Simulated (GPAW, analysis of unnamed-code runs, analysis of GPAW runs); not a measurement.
# C-H pair in GaAs: local vibrational mode, PBE (GPAW)

Aim: the local vibrational mode of the C-H pair in GaAs, to be set beside the measurement. Set-up: PBE, LCAO dzp, h 0.18, 32-site cell, PBE lattice, k: the single point 1/4 1/4 1/4. The model is a cell of 32 host atoms with C put on another atom's site and H put in between. The frequencies come from force constants among the defect atom and its neighbours, with the masses of the isotopes named. An atomic-orbital basis is far cheaper than plane waves.

**The experiment.** C-H stretch, 1H: 2635.15 cm⁻¹, by infrared absorption (quoted in “Hydrogen in Compound Semiconductors”, 1993, E.E. Haller, quoting earlier work (1990)). C-D stretch, 2H: 1968.55 cm⁻¹, by infrared absorption (quoted in “Hydrogen in Compound Semiconductors”, 1993, E.E. Haller, quoting earlier work (1990)). The calculation is set beside it at the end.

Method: GPAW LCAO dzp PAW DFT, PBE; relaxation of all atoms of a defect supercell, in GPAW 26.7.0.

## (1) Starting point

The cell holds 33 atoms: 16 Ga, 15 As, 1 C and 1 H. Its edges and angles: a = 9.988 Å, b = 9.988 Å, c = 9.988 Å, α = 109.5°, β = 109.5°, γ = 109.5°. It derives from GaAs (space group F-43m). Nearest the centre at fractional (0.793, 0.500, 0.500): H33 at 0.45 Å, C31 at 0.67 Å, Ga3 at 2.51 Å, Ga16 at 2.65 Å, Ga10 at 2.67 Å, Ga15 at 2.67 Å, As19 at 3.71 Å, As18 at 3.72 Å.

The host's primitive cell comes from a first run (GPAW LCAO dzp PAW DFT, PBE; relaxation of cell and atoms of a defect-free cell): vectors of 4.078, 4.078 and 4.078 Å. That is 23.97 Å³ an atom, 6.1 % over the diffraction cell's volume. The supercell is built on it.

## (2) Relaxation, charge 0

Every later number rests on the structure around the defect, so the atoms are relaxed at the host's lattice first.

The input, run.py:

```python
import numpy as np
from ase.io import read, write
from ase.parallel import parprint, world
from gpaw import GPAW
from ase.optimize import BFGS

atoms = read('POSCAR')
calc = GPAW(mode='lcao',
            h=0.18,
            basis='dzp',
            xc='PBE',
            kpts=[[0.25, 0.25, 0.25]],
            occupations={'name': 'fermi-dirac', 'width': 0.01},
            nbands=72,
            convergence={'density': 1e-05, 'forces': 0.001},
            maxiter=150,
            symmetry='off',
            txt='gpaw.txt')
atoms.calc = calc
opt = BFGS(atoms, trajectory='relax.traj', logfile='-')
done = opt.run(fmax=0.01, steps=80)
parprint('Converged:', done)
energy = atoms.get_potential_energy()
forces = atoms.get_forces()
parprint(f'Energy: {energy:.6f} eV, largest force {np.linalg.norm(forces, axis=1).max():.4f} eV/A')
calc.write('gs.gpw')
write('final.xyz', atoms)
for s in range(calc.get_number_of_spins()):
    parprint('Levels (eV), spin', s, calc.get_eigenvalues(kpt=0, spin=s)[-16:].round(3))
```

The input, POSCAR:

```
Ga As C  As H 
 1.0000000000000000
    -5.7666910817919614    5.7666910817919561   -5.7666910817919632
     5.7666910817919712    5.7666910817919597    5.7666910817919614
     5.7666910817919632   -5.7666910817919632   -5.7666910817919668
 Ga  As  C   As  H  
  16  14   1   1   1
Direct
 -0.0024118783822159 -0.0015247391715384 -0.0015147137817140
 -0.0011803714268817  0.2510084790388737  0.7490433444695865
  0.0436670638858551  0.4977723011149221  0.4979984828943651
  0.0015461222439158  0.7512453767679786  0.2524196260381625
  0.2519830955531727  0.0021440465285480  0.7518306940923251
  0.2478198584988413  0.2494147659222188  0.4982944767350577
  0.2490888869225550  0.5007361740387003  0.2484606002926378
  0.2510685599341687  0.7499346759316534 -0.0013769219808699
  0.5021924410932485  0.0004427492378052  0.5015305820663932
  0.5007722010091016  0.2517698643985085  0.2494653714546523
  0.5005157094942173  0.5014892459562913  0.0022444869878164
  0.5009479212738491  0.7505618704109723  0.7486583928339412
  0.7493327298025585 -0.0000480636397836  0.2516694684707869
  0.7510570314965072  0.2494149020419587  0.0016277653481216
  0.7489488423195413  0.4975573179471789  0.7487584857196586
  0.7494204748241492  0.7476583099156111  0.4992335585698405
 -0.0008409390072214 -0.0019157990331404  0.7503262535372424
  0.0000767712372220  0.2518421417439298  0.4995844159277579
 -0.0017196316479930  0.4994982278400826  0.2506466448533893
 -0.0000042359875624  0.7478779547905871 -0.0005875325248082
  0.2524480648294183  0.0013110236861668  0.5013389416385686
  0.2484452035234919  0.2506543575108588  0.2489411016720894
  0.2496905429726344  0.5010892973503008 -0.0013431649556098
  0.2497321298348140  0.7487617709831476  0.7511943308858737
  0.5003631648587514  0.0018384875382190  0.2495168257444672
  0.5003443747894947  0.2500411283262651 -0.0018501662590733
  0.5009037898345224  0.5020418468095862  0.7520854337244927
  0.5005198893628042  0.7494440372789193  0.4981886624599601
  0.7508013269756297 -0.0009432764006421 -0.0014529778331966
  0.7509191637983097  0.2490371457443136  0.7512690656668867
  0.7274008751473343  0.5013960323522207  0.5015233117096891
  0.7513772233809741  0.7523902644395454  0.2516694378808028
  0.8374634243616591  0.4994667337197234  0.4982958747452766
```

On the command line:

```
$ OMP_NUM_THREADS=1 mpirun -n 4 gpaw python run.py > stdout
```

The log of the run:

```text
__  _  _
 | _ |_)|_||  |
 |__||  | ||/\| - 26.7.0

Input parameters:
  mode=LCAO(),
  basis={'default': 'dzp'},
  convergence={'density': 1e-05, 'forces': 0.001},
  h=0.18,
  kpts=KPoints(kpts=array([[0.25, 0.25, 0.25]])),
  maxiter=150,
  nbands=72,
  occupations=Occupations(name='fermi-dirac', width=0.01),
  symmetry=Symmetry(point_group=False, time_reversal=False),
  xc=XC(name='PBE')

                               Ga As

                                     Ga
                           As
                        Ga
                             As As
                             Ga
                 Ga As         Ga As
                     Ga  As       Ga
                      Ga             GaAs
             As           HC  As
                            Ga
                  As            As
               Ga            Ga  Ga
                       As
                     Ga
                         As As
                          Ga

Atoms  # Å, Bohr magnetons
|    | symbol |         x |         y |         z |    initial magnetic moments |
|----|--------|-----------|-----------|-----------|-----------------------------|
|  0 |     Ga | -0.003619 | -0.013966 |  0.013851 | ( 0.0000,  0.0000,  0.0000) |
|  1 |     Ga |  5.773797 | -2.878820 | -2.865206 | ( 0.0000,  0.0000,  0.0000) |
|  2 |     Ga |  5.490488 |  0.250510 | -0.253119 | ( 0.0000,  0.0000,  0.0000) |
|  3 |     Ga |  5.778910 |  2.885490 |  2.867658 | ( 0.0000,  0.0000,  0.0000) |
|  4 |     Ga |  2.894831 | -2.870103 | -5.776320 | ( 0.0000,  0.0000,  0.0000) |
|  5 |     Ga |  2.882708 | -0.006112 | -2.864313 | ( 0.0000,  0.0000,  0.0000) |
|  6 |     Ga |  2.883968 |  2.891214 |  0.018377 | ( 0.0000,  0.0000,  0.0000) |
|  7 |     Ga |  2.868866 |  5.780417 |  2.884747 | ( 0.0000,  0.0000,  0.0000) |
|  8 |     Ga | -0.001264 |  0.006370 | -5.785607 | ( 0.0000,  0.0000,  0.0000) |
|  9 |     Ga |  0.002670 |  2.901088 | -2.874509 | ( 0.0000,  0.0000,  0.0000) |
| 10 |     Ga |  0.018557 |  5.765310 | -0.007329 | ( 0.0000,  0.0000,  0.0000) |
| 11 |     Ga |  5.756728 |  2.899789 | -2.877835 | ( 0.0000,  0.0000,  0.0000) |
| 12 |     Ga | -2.870147 |  2.869593 | -5.772748 | ( 0.0000,  0.0000,  0.0000) |
| 13 |     Ga | -2.883428 |  5.760026 | -2.902202 | ( 0.0000,  0.0000,  0.0000) |
| 14 |     Ga |  2.868162 |  2.870357 | -5.767556 | ( 0.0000,  0.0000,  0.0000) |
| 15 |     Ga |  2.868764 |  5.754265 | -2.889088 | ( 0.0000,  0.0000,  0.0000) |
| 16 |     As |  4.320701 | -4.342797 | -4.333098 | ( 0.0000,  0.0000,  0.0000) |
| 17 |     As |  4.332802 | -1.428210 | -1.429096 | ( 0.0000,  0.0000,  0.0000) |
| 18 |     As |  4.335770 |  1.425134 |  1.444967 | ( 0.0000,  0.0000,  0.0000) |
| 19 |     As |  4.309417 |  4.316145 |  4.316194 | ( 0.0000,  0.0000,  0.0000) |
| 20 |     As |  1.442837 | -1.427717 | -4.339297 | ( 0.0000,  0.0000,  0.0000) |
| 21 |     As |  1.448306 |  1.442587 | -1.422827 | ( 0.0000,  0.0000,  0.0000) |
| 22 |     As |  1.441993 |  4.337261 |  1.457485 | ( 0.0000,  0.0000,  0.0000) |
| 23 |     As |  7.209655 |  1.426100 | -1.454156 | ( 0.0000,  0.0000,  0.0000) |
| 24 |     As | -1.435951 |  1.457155 | -4.313724 | ( 0.0000,  0.0000,  0.0000) |
| 25 |     As | -1.454091 |  4.337911 | -1.432752 | ( 0.0000,  0.0000,  0.0000) |
| 26 |     As |  4.343607 |  1.446633 | -4.330482 | ( 0.0000,  0.0000,  0.0000) |
| 27 |     As |  4.308369 |  4.335256 | -1.437431 | ( 0.0000,  0.0000,  0.0000) |
| 28 |     As | -4.343458 |  4.332579 | -4.326700 | ( 0.0000,  0.0000,  0.0000) |
| 29 |     As |  1.438138 |  1.434103 | -7.226535 | ( 0.0000,  0.0000,  0.0000) |
| 30 |      C |  1.588830 |  4.193962 | -4.195430 | ( 0.0000,  0.0000,  0.0000) |
| 31 |     As |  1.457142 |  7.220463 | -1.445458 | ( 0.0000,  0.0000,  0.0000) |
| 32 |      H |  0.924396 |  4.836145 | -4.822641 | ( 0.0000,  0.0000,  0.0000) |

Unit cell  # Å
| periodic |         x |         y |         z |  lengths |     angles |
|----------|-----------|-----------|-----------|----------|------------|
|      yes | -5.766691 |  5.766691 | -5.766691 | 9.988202 | 109.471221 |
|      yes |  5.766691 |  5.766691 |  5.766691 | 9.988202 | 109.471221 |
|      yes |  5.766691 | -5.766691 | -5.766691 | 9.988202 | 109.471221 |

Number of symmetries: 1
Symmetry operations  # r_c * U_cc + t_c -> r_c
|   | kind |            matrix            |
|---|------|------------------------------|
| 0 |  E   |  1, 0, 0,  0, 1, 0,  0, 0, 1 |

BZ-sampling:
  Number of BZ points: 1
  Number of IBZ points: 1

K-points  # in reciprocal-cell coordinates
|   |                                coordinates |     weight |
|---|--------------------------------------------|------------|
| 0 | (  0.25000000,   0.25000000,   0.25000000) | 1.00000000 |

basis functions: 421
Spin-components: 1 (collinear spins)
Bands:           72
Projectors:      163
Spin-degeneracy: 2
Datatype:        <class 'complex'>

Density:
  Valence electrons: 128.0
  Components: 1
  Grid points: [44 44 44]
  Charge: 0.0  # |e|

Potential:
  Grid points: [44 44 44]

species:
  Ga:
    name:    Gallium
    Z:       31.0
    valence: 3
    core:    28
    charge:  0.0  # [|e|]
    compensation charges:
      type: gauss
      rc: 0.37  # [Å]
      lmax: 2
    cutoffs:
      filter: 2.06  # [Å]
      core: 4.17  # [Å]
    projectors
    | kind |    occ | energy [eV] | rcut [Å] |
    |------|--------|-------------|----------|
    |   4s |  2.000 |      -8.945 |    1.164 |
    |   4p |  1.000 |      -2.580 |    1.164 |
    |    s |        |      18.266 |    1.164 |
    |    p |        |      24.631 |    1.164 |
    |    d |        |       0.000 |    1.164 |

    LCAO basis set for Ga:
      Name: dzp
      File: <dir>
      Number of radial functions: 5
      Number of spherical harmonics: 13
        l=0, rc=7.2656 Bohr: 4s-sz confined orbital
        l=1, rc=10.3438 Bohr: 4p-sz confined orbital
        l=0, rc=4.1406 Bohr: 4s-dz split-valence wave
        l=1, rc=6.0938 Bohr: 4p-dz split-valence wave
        l=2, rc=10.3438 Bohr: d-type Gaussian polarization
      Number of RI-basis functions 0

  As:
    name:    Arsenic
    Z:       33.0
    valence: 5
    core:    28
    charge:  0.0  # [|e|]
    compensation charges:
      type: gauss
      rc: 0.33  # [Å]
      lmax: 2
    cutoffs:
      filter: 1.87  # [Å]
      core: 2.96  # [Å]
    projectors
    | kind |    occ | energy [eV] | rcut [Å] |
    |------|--------|-------------|----------|
    |   4s |  2.000 |     -14.487 |    1.058 |
    |   4p |  3.000 |      -5.196 |    1.058 |
    |    s |        |      12.725 |    1.058 |
[...]
|----|--------|-----------|-----------|-----------|-----------------------------|
[...]
| 30 |      C |  1.627057 |  4.134957 | -4.130205 | ( 0.0000,  0.0000,  0.0000) |
[...]
| 32 |      H |  0.959835 |  4.781149 | -4.769383 | ( 0.0000,  0.0000,  0.0000) |

Unit cell  # Å
| periodic |         x |         y |         z |  lengths |     angles |
|----------|-----------|-----------|-----------|----------|------------|
|      yes | -5.766691 |  5.766691 | -5.766691 | 9.988202 | 109.471221 |
|      yes |  5.766691 |  5.766691 |  5.766691 | 9.988202 | 109.471221 |
|      yes |  5.766691 | -5.766691 | -5.766691 | 9.988202 | 109.471221 |

Initialization done in: 1.201 s

convergence criteria:
- Maximum integral of absolute [dens]ity change: 1e-05 electrons / valence electron
- Maximum change in the atomic [forces] across last 2 cycles: 0.001 eV/Ang OR
Maximum error relative to the maximum force is below inf
- Maximum [total energy] change in last 3 cyles: 0.0005 eV / valence electron
- Maximum integral of absolute [eigenst]ate change: 4e-08 eV^2 / valence electron
maximum number of iterations: 150

SCF iterations
|iter     | |      energy | eigst |  dens |force |
|---------|-|-------------|-------|-------|------|
|iter:   1| | -131.646800c|      c|       |      |
|iter:   2| | -131.646800c|      c| -4.23 |      |
|iter:   3| | -131.646799c|      c| -4.27 |      |
|iter:   4| | -131.646798c|      c| -4.57 |      |
|iter:   5| | -131.646798c|      c| -4.97 |      |
|iter:   6| | -131.646798c|      c| -5.37c|-2.04 |
|iter:   7| | -131.646798c|      c| -5.78c|-4.14c|

Converged in 7 steps
SCF loop duration: 16.818 s (2.403 s/step)
Energy contributions relative to reference atoms: (reference = -1769739.466743)

Energy contributions:
  Kinetic:         384.190049
  Coulomb:        -346.111893
  Zero:              0.905873
  External:          0.000000
  Xc:             -170.630827
  Entropy:          -0.000000
  Spinorbit:         0.000000
  ----------------------------
  Free energy:    -131.646798
  Extrapolated:   -131.646798

dipole moment: (-79.325673, 79.477299, -79.028287)  # |e|*Ang

Fermi level: 4.288
Eigenvalues  # (at kpt = [0.250, 0.250, 0.250])
| band index |      eig [eV] | occ [0-2] |
|------------|---------------|-----------|
[...]
|        ... |               |           |
[...]
Gap: 1.588 eV
Transition (v -> c):
  (s=0, k=0, n=63, [0.25, 0.25, 0.25]) -> (s=0, k=0, n=64, [0.25, 0.25, 0.25])
No difference between direct/indirect transitions

Forces  # eV/Ang
|        x |        y |        z |
|----------|----------|----------|
[...]
Ga As

                                     Ga
                           As
                        Ga
                             As As
                             Ga
                 Ga As            As
                    Ga         Ga Ga
                       GaAs         Ga As
             As           HC  As
                            Ga
                  As         Ga As
               Ga                Ga
                       As
                     Ga  As
                            As
                          Ga

Atoms  # Å, Bohr magnetons
|    | symbol |         x |         y |         z |    initial magnetic moments |
|----|--------|-----------|-----------|-----------|-----------------------------|
[...]
|  8 |     Ga | -0.024187 |  0.033726 | -5.790141 | ( 0.0000,  0.0000,  0.0000) |
|  9 |     Ga |  0.269622 |  3.021080 | -3.018042 | ( 0.0000,  0.0000,  0.0000) |
| 10 |     Ga | -0.024679 |  5.793273 | -0.031624 | ( 0.0000,  0.0000,  0.0000) |
| 11 |     Ga |  5.750179 |  2.908055 | -2.906164 | ( 0.0000,  0.0000,  0.0000) |
| 12 |     Ga | -2.899538 |  2.827854 | -5.747662 | ( 0.0000,  0.0000,  0.0000) |
| 13 |     Ga | -2.899492 |  5.750001 | -2.826111 | ( 0.0000,  0.0000,  0.0000) |
| 14 |     Ga |  2.736810 |  3.028217 | -5.496835 | ( 0.0000,  0.0000,  0.0000) |
| 15 |     Ga |  2.739811 |  5.498752 | -3.023418 | ( 0.0000,  0.0000,  0.0000) |
[...]
| 23 |     As |  7.262360 |  1.485725 | -1.483427 | ( 0.0000,  0.0000,  0.0000) |
| 24 |     As | -1.368292 |  1.502338 | -4.290418 | ( 0.0000,  0.0000,  0.0000) |
| 25 |     As | -1.368566 |  4.293011 | -1.500297 | ( 0.0000,  0.0000,  0.0000) |
| 26 |     As |  4.310721 |  1.456978 | -4.330200 | ( 0.0000,  0.0000,  0.0000) |
| 27 |     As |  4.311948 |  4.331138 | -1.453157 | ( 0.0000,  0.0000,  0.0000) |
| 28 |     As | -4.333422 |  4.344428 | -4.342697 | ( 0.0000,  0.0000,  0.0000) |
| 29 |     As |  1.474273 |  1.502559 | -7.135870 | ( 0.0000,  0.0000,  0.0000) |
| 30 |      C |  1.627203 |  4.134670 | -4.129917 | ( 0.0000,  0.0000,  0.0000) |
| 31 |     As |  1.474708 |  7.137179 | -1.500485 | ( 0.0000,  0.0000,  0.0000) |
| 32 |      H |  0.960006 |  4.781186 | -4.769242 | ( 0.0000,  0.0000,  0.0000) |

Unit cell  # Å
| periodic |         x |         y |         z |  lengths |     angles |
|----------|-----------|-----------|-----------|----------|------------|
|      yes | -5.766691 |  5.766691 | -5.766691 | 9.988202 | 109.471221 |
|      yes |  5.766691 |  5.766691 |  5.766691 | 9.988202 | 109.471221 |
|      yes |  5.766691 | -5.766691 | -5.766691 | 9.988202 | 109.471221 |

Initialization done in: 1.180 s

convergence criteria:
- Maximum integral of absolute [dens]ity change: 1e-05 electrons / valence electron
- Maximum change in the atomic [forces] across last 2 cycles: 0.001 eV/Ang OR
Maximum error relative to the maximum force is below inf
- Maximum [total energy] change in last 3 cyles: 0.0005 eV / valence electron
- Maximum integral of absolute [eigenst]ate change: 4e-08 eV^2 / valence electron
maximum number of iterations: 150

SCF iterations
|iter     | |      energy | eigst |  dens |force |
|---------|-|-------------|-------|-------|------|
|iter:   1| | -131.646815c|      c|       |      |
|iter:   2| | -131.646815c|      c| -4.37 |      |
|iter:   3| | -131.646814c|      c| -4.43 |      |
|iter:   4| | -131.646814c|      c| -4.76 |      |
|iter:   5| | -131.646814c|      c| -5.12c|-1.89 |
|iter:   6| | -131.646814c|      c| -5.58c|-3.50c|

Converged in 6 steps
SCF loop duration: 14.640 s (2.440 s/step)
Energy contributions relative to reference atoms: (reference = -1769739.466743)

Energy contributions:
  Kinetic:         384.199757
  Coulomb:        -346.121045
  Zero:              0.906004
  External:          0.000000
  Xc:             -170.631530
  Entropy:          -0.000000
  Spinorbit:         0.000000
  ----------------------------
  Free energy:    -131.646814
  Extrapolated:   -131.646814

dipole moment: (-79.332306, 79.468490, -79.031081)  # |e|*Ang

Fermi level: 4.288
Eigenvalues  # (at kpt = [0.250, 0.250, 0.250])
| band index |      eig [eV] | occ [0-2] |
|------------|---------------|-----------|
[...]
|        ... |               |           |
[...]
|         64 |         5.299 |     0.000 |
|         65 |         5.367 |     0.000 |
|         66 |         5.566 |     0.000 |
|         67 |         5.567 |     0.000 |
|         68 |         5.895 |     0.000 |
|         69 |         6.279 |     0.000 |
|         70 |         6.426 |     0.000 |
|         71 |         6.428 |     0.000 |

Gap: 1.588 eV
Transition (v -> c):
  (s=0, k=0, n=63, [0.25, 0.25, 0.25]) -> (s=0, k=0, n=64, [0.25, 0.25, 0.25])
No difference between direct/indirect transitions

Forces  # eV/Ang
|        x |        y |        z |
|----------|----------|----------|
[...]
| -0.00054 | -0.00145 |  0.00459 |  # As  25
| -0.00148 |  0.00089 | -0.00106 |  # As  26
| -0.00052 |  0.00050 |  0.00038 |  # As  27
| -0.00363 |  0.00473 | -0.00188 |  # As  28
| -0.00026 | -0.00091 |  0.00179 |  # As  29
| -0.00284 |  0.00158 |  0.00658 |  # C   30
|  0.00171 |  0.00215 |  0.00302 |  # As  31
| -0.00194 |  0.00474 | -0.00075 |  # H   32

# Writing to gs.gpw (mode='')
```

It took 11 min on 4 MPI ranks of Intel Xeon 6975P-C (Granite Rapids), shared host; peak memory 2.3 GiB; 43 min of CPU time.

(Continued in part 2 of 2.)

[Logs are printed without paths, hosts, clocks, repeated set-up lines and the standing remarks that a program may print on its own settings, such as how far it seeks lower states.]

[Hosts, paths, dates, database ids (printed as entryN), source tags and the programs' standing remarks are cut or masked in the printed files.]

[For some hosts the program warned that the k-mesh of the response run may be too coarse for force constants and the static dielectric constant; such warnings are not shown here.]
